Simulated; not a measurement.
**TiH2: how well frozen cores do**

The same cell of TiH2 is computed with full-potential LAPW, frozen-core PAW and datasets made for this crystal, to set the results side by side. The cell is first relaxed from a guess with PAW; it needn't be the stable phase of this composition.

Computed with an electronic-structure code (DFT PBE, scalar-relativistic, unless a step's input says otherwise).

### 1 The structure to begin with

It takes space group Fm-3m (No. 225, cubic). The conventional cell has a = 5.111 Å, b = 5.111 Å, c = 5.111 Å, α = 90.00°, β = 90.00°, γ = 90.00°. Ti (site symmetry m-3m) has 8 H at 2.21 Å as nearest neighbours. Around H (site symmetry -43m) lie 4 Ti at 2.21 Å.

As a file:

```
Ti H
1.0
     0.00000    2.55533    2.55533
     2.55533    0.00000    2.55533
     2.55533    2.55533    0.00000
Ti H
1 2
Direct
  0.00000 0.00000 0.00000
  0.25000 0.25000 0.25000
  0.75000 0.75000 0.75000
```

Atoms are numbered in the order of the input: Ti1, H2, H3.

### 2 Cell and atoms relaxed first

input.yaml reads:

```yaml
crystal:
  lattice:
    - [0.0, 2.5553258337, 2.5553258337]
    - [2.5553258337, 0.0, 2.5553258337]
    - [2.5553258337, 2.5553258337, 0.0]
  atoms:
    - { symbol: Ti, position: [0.0, 0.0, 0.0] }
    - { symbol: H, position: [0.25, 0.25, 0.25] }
    - { symbol: H, position: [0.75, 0.75, 0.75] }
kpoints:
  mp_grid: { grid: [12, 12, 12] }
scf:
  occupations: { method: fermi_dirac, width: 0.08 }
hamiltonian:
  xc: pbe
  pseudopotentials: { kind: paw }
output:
  forces: true
  stress: true
  write_density: true
  write_potential: true
  elf: true
  volumetric_format: npy
relax:
  f_tol: 0.005
  max_steps: 80
  cell: {}
```

The run is started by

```bash
$ dft run input.yaml --threads 1 --pin off --max-ram 3072MiB --backend cpu --events-out ev --progress --plain --runs-dir out
```

The log of the run:

```text
Engine: dft
Pseudopotentials: kind: paw
Pseudopotential: Ti, paw, valence charge 12, recommended cutoff 420 eV (normal)
Pseudopotential: H, paw, valence charge 1, recommended cutoff 420 eV (normal)
Functional definition: PBE
  parameter kappa = 0.804
  parameter beta = 0.06672455060314922
  exchange = pbe_x(kappa = kappa, mu = beta*pi^2/3)
  correlation = pbe_c(beta = beta)
Crystal: 3 atoms, lattice volume = 33.371 Å³
Basis set: ecut = 420 eV, 645 PW (Γ), exchange–correlation on 50×50×50 points (8 copies of the dense FFT grid, shifted against one another)
Bands: 11, of which v1, the nominal top of the filled ones, is band 7 counted from 1 (6 counted from 0)
Symmetry: 48 space group operations
Space group: Fm-3m (ITA 225), of the structure as read, at distance tolerance 3.2e-5 Å
k-points: 72 of 1728
Non-local potential: Ti, projectors of the file, l = 0: 3, l = 1: 2, l = 2: 3, l = 3: 1
Non-local potential: H, projectors of the file, l = 0: 2, l = 1: 1
PAW form: soft (Blöchl's): semilocal exchange-correlation on the pseudo side does not see the compensation charge
PAW one-centre angular grid: Ti, 590 points (default); XC on 64 Gauss nodes
PAW one-centre angular grid: H, 110 points (default); XC on 64 Gauss nodes
Initial density: superposition of atomic densities (neutral atoms: chi_scale 0, normalization atom), corrected by the library's trained network
Initial wavefunctions: pseudopotential atomic-orbital guess
Functional: x = pbe(κ = 0.804, μ = 0.2195149727645171), c = pbe(β = 0.06672455060314922)
SCF iter   1: F=—  HF=-2531.569162 eV  |F-HF|=—  |Δ(HF+E_count)|=         —  Δρ=6.32e-3  dr2=1.57e-2  ethr=1.77e-3  ⟨swp⟩=4.1  Hψ=4059  notcnv=0
preconditioner: auto → none  [metal: Δε(μ)=0.003 eV  Ē_g=4.818 eV  σ=0.080 eV  W_gap=0.01  n_scr=8 (ndim 8)  ℏωp=15.7 eV  f_vac=0.000  D(μ)=2.81/eV (n_scr^D=26)  sad-step TF]
SCF iter   2: F=—  HF=-2531.567082 eV  |F-HF|=—  |Δ(HF+E_count)|=   2.08e-3  Δρ=3.63e-3  dr2=5.53e-3  ethr=1.12e-4  ⟨swp⟩=2.0  Hψ=1551  notcnv=0
SCF iter   3: F=—  HF=-2531.566549 eV  |F-HF|=—  |Δ(HF+E_count)|=   5.33e-4  Δρ=2.69e-4  dr2=2.13e-5  ethr=3.95e-5  ⟨swp⟩=2.1  Hψ=940  notcnv=0
SCF iter   4: F=—  HF=-2531.566579 eV  |F-HF|=—  |Δ(HF+E_count)|=   2.95e-5  Δρ=8.63e-5  dr2=1.75e-6  ethr=1.52e-7  ⟨swp⟩=2.2  Hψ=1244  notcnv=0
iter 5 did not close the SCF: its close was put off for the readings that it lacked (scf_convergence_deferred on its scf_iter line)
SCF iter   5: F=-2531.566580 eV  HF=-2531.566580 eV  |F-HF|=4.60e-8  |Δ(HF+E_count)|=   7.96e-7  Δρ=1.77e-5  dr2=9.01e-8  ethr=1.25e-8  ⟨swp⟩=2.8  Hψ=1446  notcnv=0
SCF iter   6: F=-2531.566580 eV  HF=-2531.566580 eV  |F-HF|=1.27e-9  |Δ(HF+E_count)|=   4.68e-9  Δρ=2.96e-6  dr2=2.36e-9  ethr=6.43e-10  ⟨swp⟩=5.3  Hψ=4026  notcnv=0
SCF 1 converged in 6 iterations: F = -2531.566580 eV  dr2 = 2.36e-9
relax step   1: F+E_penalty+E_count = -2531.56657956 eV  Δ(F+E_penalty+E_count) = +0.000e0 eV  max|allowed force component| = 1.687e-19 eV/Å  Δτ_max = 0.0000 Å  P = -25.580 GPa  Ω = 33.371 Å³  (6 SCF iters, dr2 threshold 1.00e-7 eV, accepted)
Crystal: 3 atoms, lattice volume = 28.725 Å³
Basis set: ecut = 420 eV, 537 PW (Γ), exchange–correlation on 50×50×50 points (8 copies of the dense FFT grid, shifted against one another)
Initial density: handed on by an earlier stage of this run
Initial wavefunctions: those handed on with the density
iter 1 solved again at ethr=5.90e-4 eV; its pass at ethr=3.10e-3 eV (dr2=8.26e-2 eV) is discarded
SCF iter   1: F=—  HF=-2532.303311 eV  |F-HF|=—  |Δ(HF+E_count)|=         —  Δρ=1.64e-2  dr2=8.37e-2  ethr=5.90e-4  ⟨swp⟩=1.0  Hψ=5123  notcnv=0
preconditioner: auto → none  [metal: Δε(μ)=0.011 eV  Ē_g=5.636 eV  σ=0.080 eV  W_gap=0.03  n_scr=8 (ndim 8)  ℏωp=17.0 eV  f_vac=0.000  D(μ)=2.33/eV (n_scr^D=26)]
SCF iter   2: F=—  HF=-2532.286930 eV  |F-HF|=—  |Δ(HF+E_count)|=   1.64e-2  Δρ=9.35e-3  dr2=2.73e-2  ethr=5.90e-4  ⟨swp⟩=2.9  Hψ=1559  notcnv=0
SCF iter   3: F=—  HF=-2532.279150 eV  |F-HF|=—  |Δ(HF+E_count)|=   7.78e-3  Δρ=1.87e-3  dr2=8.11e-4  ethr=1.95e-4  ⟨swp⟩=2.8  Hψ=1933  notcnv=0
SCF iter   4: F=—  HF=-2532.278938 eV  |F-HF|=—  |Δ(HF+E_count)|=   2.12e-4  Δρ=1.75e-4  dr2=8.18e-6  ethr=5.80e-6  ⟨swp⟩=2.1  Hψ=928  notcnv=0
SCF iter   5: F=—  HF=-2532.278930 eV  |F-HF|=—  |Δ(HF+E_count)|=   8.07e-6  Δρ=3.12e-5  dr2=2.07e-7  ethr=5.85e-8  ⟨swp⟩=3.0  Hψ=1406  notcnv=0
SCF iter   6: F=-2532.278930 eV  HF=-2532.278930 eV  |F-HF|=1.56e-10  |Δ(HF+E_count)|=   3.64e-8  Δρ=3.59e-6  dr2=1.07e-9  ethr=1.48e-9  ⟨swp⟩=5.0  Hψ=4237  notcnv=0
SCF 2 converged in 6 iterations: F = -2532.278930 eV  dr2 = 1.07e-9
relax step   2: F+E_penalty+E_count = -2532.27893038 eV  Δ(F+E_penalty+E_count) = -7.124e-1 eV  max|allowed force component| = 4.337e-19 eV/Å  Δτ_max = 0.0000 Å  P = -22.564 GPa  Ω = 28.725 Å³  energy of the carried Pulay correction = +3.419e-3 eV  (6 SCF iters, dr2 threshold 3.00e-7 eV, accepted)
Crystal: 3 atoms, lattice volume = 24.531 Å³
Basis set: ecut = 420 eV, 531 PW (Γ), exchange–correlation on 50×50×50 points (8 copies of the dense FFT grid, shifted against one another)
iter 1 solved again at ethr=6.31e-4 eV; its pass at ethr=3.10e-3 eV (dr2=8.83e-2 eV) is discarded
SCF iter   1: F=—  HF=-2532.803381 eV  |F-HF|=—  |Δ(HF+E_count)|=         —  Δρ=1.89e-2  dr2=8.91e-2  ethr=6.31e-4  ⟨swp⟩=1.0  Hψ=5120  notcnv=0
preconditioner: auto → none  [metal: Δε(μ)=0.006 eV  Ē_g=6.447 eV  σ=0.080 eV  W_gap=0.02  n_scr=8 (ndim 8)  ℏωp=18.4 eV  f_vac=0.000  D(μ)=1.96/eV (n_scr^D=14)]
SCF iter   2: F=—  HF=-2532.781243 eV  |F-HF|=—  |Δ(HF+E_count)|=   2.21e-2  Δρ=8.80e-3  dr2=1.82e-2  ethr=6.31e-4  ⟨swp⟩=3.0  Hψ=1620  notcnv=0
SCF iter   3: F=—  HF=-2532.775689 eV  |F-HF|=—  |Δ(HF+E_count)|=   5.55e-3  Δρ=2.25e-3  dr2=9.46e-4  ethr=1.30e-4  ⟨swp⟩=3.0  Hψ=2023  notcnv=0
SCF iter   4: F=—  HF=-2532.775459 eV  |F-HF|=—  |Δ(HF+E_count)|=   2.30e-4  Δρ=2.21e-4  dr2=1.02e-5  ethr=6.75e-6  ⟨swp⟩=2.2  Hψ=954  notcnv=0
SCF iter   5: F=—  HF=-2532.775467 eV  |F-HF|=—  |Δ(HF+E_count)|=   7.83e-6  Δρ=1.63e-5  dr2=3.16e-8  ethr=2.14e-9  ⟨swp⟩=5.7  Hψ=4573  notcnv=0
SCF iter   6: F=-2532.775467 eV  HF=-2532.775467 eV  |F-HF|=2.65e-10  |Δ(HF+E_count)|=   7.20e-9  Δρ=2.94e-6  dr2=4.73e-10  ethr=2.26e-10  ⟨swp⟩=4.7  Hψ=4004  notcnv=0
SCF 3 converged in 6 iterations: F = -2532.775467 eV  dr2 = 4.73e-10
relax step   3: F+E_penalty+E_count = -2532.77546684 eV  Δ(F+E_penalty+E_count) = -4.965e-1 eV  max|allowed force component| = 1.397e-18 eV/Å  Δτ_max = 0.0000 Å  P = -13.622 GPa  Ω = 24.531 Å³  energy of the carried Pulay correction = +6.978e-3 eV  (6 SCF iters, dr2 threshold 3.00e-7 eV, accepted)
[... 11 lines left out ...]
relax step   4: F+E_penalty+E_count = -2532.89770198 eV  Δ(F+E_penalty+E_count) = -1.222e-1 eV  max|allowed force component| = 1.066e-18 eV/Å  Δτ_max = 0.0000 Å  P = +6.287 GPa  Ω = 20.782 Å³  energy of the carried Pulay correction = +1.063e-2 eV  (6 SCF iters, dr2 threshold 3.00e-7 eV, accepted)
[... 9 lines left out ...]
relax step   5: F+E_penalty+E_count = -2532.91346619 eV  Δ(F+E_penalty+E_count) = -1.576e-2 eV  max|allowed force component| = 4.578e-19 eV/Å  Δτ_max = 0.0000 Å  P = +0.085 GPa  Ω = 21.647 Å³  energy of the carried Pulay correction = +9.740e-3 eV  (5 SCF iters, dr2 threshold 3.00e-7 eV, accepted)
[... 8 lines left out ...]
relax step   6: F+E_penalty+E_count = -2532.91345668 eV  Δ(F+E_penalty+E_count) = +9.516e-6 eV  max|allowed force component| = 1.331e-18 eV/Å  Δτ_max = 0.0000 Å  P = +0.001 GPa  Ω = 21.660 Å³  energy of the carried Pulay correction = +9.727e-3 eV  (4 SCF iters, dr2 threshold 1.79e-8 eV, accepted)
[... 11 lines left out ...]
relax step   7: F+E_penalty+E_count = -2532.90768243 eV  Δ(F+E_penalty+E_count) = +5.774e-3 eV  max|allowed force component| = 7.710e-19 eV/Å  Δτ_max = 0.0000 Å  P = -0.101 GPa  Ω = 21.660 Å³  stress off target by 1.01e-1 GPa  SCF on the basis re-selected at this cell (its energy is not comparable with the rows above)  (6 SCF iters)
[... 9 lines left out ...]
relax step   8: F+E_penalty+E_count = -2532.90770767 eV  Δ(F+E_penalty+E_count) = -2.523e-5 eV  max|allowed force component| = 4.277e-19 eV/Å  Δτ_max = 0.0000 Å  P = +0.001 GPa  Ω = 21.644 Å³  energy of the carried Pulay correction = +2.029e-5 eV  (4 SCF iters, dr2 threshold 2.57e-8 eV, accepted)
iter 1 solved again at ethr=4.06e-10 eV; its pass at ethr=3.10e-3 eV (dr2=5.69e-8 eV) is discarded
SCF iter   1: F=—  HF=-2532.907714 eV  |F-HF|=—  |Δ(HF+E_count)|=         —  Δρ=2.05e-6  dr2=5.06e-10  ethr=4.06e-10  ⟨swp⟩=3.1  Hψ=6378  notcnv=0
preconditioner: auto → none  [metal: Δε(μ)=0.038 eV  Ē_g=6.940 eV  σ=0.080 eV  W_gap=0.12  n_scr=8 (ndim 8)  ℏωp=19.6 eV  f_vac=0.000  D(μ)=1.76/eV (n_scr^D=14)]
SCF iter   2: F=—  HF=-2532.907705 eV  |F-HF|=—  |Δ(HF+E_count)|=   8.45e-6  Δρ=8.19e-7  dr2=1.05e-10  ethr=3.61e-12  ⟨swp⟩=2.1  Hψ=1346  notcnv=0
SCF iter   3: F=—  HF=-2532.907705 eV  |F-HF|=—  |Δ(HF+E_count)|=  1.01e-10  Δρ=4.76e-7  dr2=4.21e-11  ethr=1.00e-12  ⟨swp⟩=5.8  Hψ=3162  notcnv=0
SCF iter   4: F=-2532.907705 eV  HF=-2532.907705 eV  |F-HF|=1.36e-12  |Δ(HF+E_count)|=  6.82e-12  Δρ=1.27e-7  dr2=2.56e-12  ethr=1.00e-12  ⟨swp⟩=5.6  Hψ=2922  notcnv=0
SCF 9 converged in 4 iterations: F = -2532.907705 eV  dr2 = 2.56e-12
relax step   9: F+E_penalty+E_count = -2532.90770514 eV  Δ(F+E_penalty+E_count) = +2.529e-6 eV  max|allowed force component| = 8.192e-19 eV/Å  Δτ_max = 0.0000 Å  P = -0.000 GPa  Ω = 21.644 Å³  stress off target by 2.92e-4 GPa  SCF on the basis re-selected at this cell (its energy is not comparable with the rows above)  (4 SCF iters)
basis re-selected at this cell: Δ(F+E_penalty+E_count) = +2.529e-6 eV, ΔP = -0.001 GPa vs the last step (what re-selecting the basis moved, of the pressure what is left beyond the Pulay correction that the steps carried, after the strain that the cell walked since its last selection, with what the two solves' SCF thresholds leave and, on support functions, any second-order correction that the steps lacked; it is no measure of the basis error at this ecutwfc). This SCF's stress stands 2.92e-4 GPa from its target on what of the cell is left free (relax.cell.stress_tol is 5.00e-2 GPa) and its largest allowed force component is 8.19e-19 eV/Å (relax.f_tol is 5.00e-3 eV/Å): within both
SCF converged after 4 iterations
Free energy (F): -2532.907705 eV
Harris-Foulkes:  -2532.907705 eV  (|F-HF|=1.36e-12)
Internal energy: -2532.872241 eV  (E = F + TS)
E sigma→0 (E₀):  -2532.889973 eV
Entropy (-TS):   -0.035464 eV (-11.821 meV/atom)
Fermi energy:    11.994850 eV
--- Per-component energies (eV) ---
  E_band       = -173.809983
  E_kinetic    = 302.507389
  E_local      = -881.681846  (includes V_loc(G=0)·N_el)
  E_nonlocal   = 10.459940
  E_hartree    = 357.306063
  E_xc         = -117.224565
  E_vxc        = -147.664866  (∫ρ·V_xc dr)
  E_paw        = -1048.604424  (= ΣΔE_a)
  E_vpaw       = -172.040586  (= ΣTr[D̂ρ^β])
  E_aug_tail   = -0.002080  (compensation charges beyond the density's cutoff)
  E_ewald      = -1155.632719
  E_smearing   = -0.035464  (= −TS)
  E_closure    = 0.000000  (closes the sum)
  Σ components = -2532.907705   (vs F -2532.907705, Δ=0.00e0)
--- Forces (eV/Å), atoms counted from 1 ---
  atom   1  Ti    -0.00000000     0.00000000     0.00000000
  atom   2  H      0.00000000    -0.00000000    -0.00000000
  atom   3  H     -0.00000000     0.00000000     0.00000000
  max |Σ_I F_I| component: 1.01e-18 eV/Å
--- Stress (GPa, compression-positive) ---
       -0.000292      -0.000000       0.000000
       -0.000000      -0.000292      -0.000000
        0.000000      -0.000000      -0.000292
  P = ⅓ Tr σ = -0.0003 GPa (-0.003 kbar)
--- Band table (eV; the first three rows and the last of 72) ---
  k-point 0: bands = ["-45.2275", "-21.3082", "-21.3082", "-21.3082", "1.4531", "11.7346", "11.7346", "11.7346", "12.4736", "13.4979", "13.4979"]
  k-point 1: bands = ["-45.2237", "-21.3357", "-21.3116", "-21.3116", "1.6246", "10.5574", "11.8042", "11.8042", "13.4552", "13.4552", "13.7673"]
  k-point 2: bands = ["-45.2132", "-21.4101", "-21.3207", "-21.3207", "2.1153", "9.2757", "11.9604", "11.9604", "13.3936", "13.3936", "15.3291"]
  k-point 71: bands = ["-45.1511", "-21.5692", "-21.5692", "-21.4439", "6.3498", "6.3498", "9.9249", "12.9687", "14.4192", "15.9490", "15.9490"]
--- Relaxed structure (7 steps of the walk, 7 accepted, 2 SCFs on fresh bases) ---
  F+E_penalty+E_count = -2532.90770514 eV   max|allowed force component| = 8.192e-19 eV/Å   (the final SCF, on the basis selected at the relaxed cell)
  cell:  # Å, volume = 21.6439 Å³
    - [-1.070824190847521e-33, 2.2119148615171493, 2.2119148615171493]
    - [2.2119148615171493, 1.3717696015404168e-33, 2.2119148615171493]
    - [2.2119148615171493, 2.2119148615171493, -1.3025044759089351e-33]
  atoms:
    - { symbol: Ti, position: [-3.183115968416052e-34, 2.6162927485023344e-34, -2.320532226958841e-35] }
    - { symbol: H, position: [0.25, 0.25, 0.25] }
    - { symbol: H, position: [0.75, 0.75, 0.75] }
```

It took 14 s on 1 thread of Arm Neoverse V1, shared host; peak memory 0.32 GiB.

The steps of the relaxation:

| step | E - E(step 1) (eV/cell) | largest force component (eV/Å) | pressure (GPa) | volume (Å³) |
| --- | --- | --- | --- | --- |
| 1 | 0.0000 | 0.0000 | -25.58 | 33.37 |
| 2 | -0.7123 | 0.0000 | -22.56 | 28.72 |
| 3 | -1.2089 | 0.0000 | -13.62 | 24.53 |
| 4 | -1.3311 | 0.0000 | 6.29 | 20.78 |
| 5 | -1.3469 | 0.0000 | 0.08 | 21.65 |
| 6 | -1.3469 | 0.0000 | 0.00 | 21.66 |
| 7 | -1.3411 | 0.0000 | -0.10 | 21.66 |
| 8 | -1.3411 | 0.0000 | 0.00 | 21.64 |
| 9 | -1.3411 | 0.0000 | 0.00 | 21.64 |

Step 1 is the start. Steps 7, 9 each repeat the geometry before them on a plane-wave basis chosen anew, so the energy can jump there without any move.

Lengths and angles in the start's conventional setting:

|  | before | after | change |
| --- | --- | --- | --- |
| a (Å) | 5.111 | 4.424 | -13.4 % |
| b (Å) | 5.111 | 4.424 | -13.4 % |
| c (Å) | 5.111 | 4.424 | -13.4 % |
| volume (Å³/atom) | 11.12 | 7.21 | -35.1 % |
| shortest distance (Å) | 2.213 | 1.916 | -13.4 % |
| space group (0.01 Å) | Fm-3m | Fm-3m | same |

Forces and stress were held to the start's 48 operations: a distortion of lower symmetry was not tested.

[end of part 1 of 2]
